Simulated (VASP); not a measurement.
The system is LaS.

```xyz
2
Lattice="0.0000 2.9250 2.9250 2.9250 0.0000 2.9250 2.9250 2.9250 0.0000" Properties=species:S:1:pos:R:3 pbc="T T T"
La    0.0000    0.0000    0.0000
S     2.9250    2.9250    2.9250
```

The cell was built by a generator and needn't be a form met in nature.

| Quantity | Value |
| --- | --- |
| Program | VASP 6.6.1 |
| Task | relaxation of cell and atoms |
| Functional | PBEsol |
| Potentials or basis | VASP PAW PBE potentials, release 64 (La, S) |
| Cutoff | 600 eV |
| k mesh | 12 × 12 × 12 |
| Occupations | gaussian, width 0.05 eV |
| Spin | no spin polarisation |

At the start: pressure -2.1 GPa; volume 25.03 Å³/atom.

Problem. How do energy, volume and symmetry change on relaxing?

Solution. Over 3 steps the energy falls by 3.8 meV/atom and the volume is 24.44 Å³/atom (-2.4 %); space group Fm-3m (No. 225, to 0.05 Å).

The path:
```csv
step,energy change (eV),largest force (eV/Å),pressure (GPa),volume (Å³)
1,0.0000,0.0000,-2.05,50.05
2,-0.0004,0.0000,2.18,47.76
3,-0.0077,0.0000,-0.01,48.87
```

Final structure:
```yaml
crystal:
  lattice:
    - [0.00000, 2.90184, 2.90184]
    - [2.90184, 0.00000, 2.90184]
    - [2.90184, 2.90184, 0.00000]
  atoms:
    - { symbol: La, position: [0.00000, 0.00000, 0.00000] }
    - { symbol: S, position: [0.50000, 0.50000, 0.50000] }
```

Caveat: the PAW data sets were made with another functional, which shifts forces and pressure a little.

The PBEsol cell relaxation behind this (2 atoms in its input) took 1.8 min of wall time on one MPI rank of Intel Xeon Platinum 8488C (Sapphire Rapids). Command: `mpirun -np 1 vasp_std > vasp.out`. The host was shared with other jobs, which can slow a run.
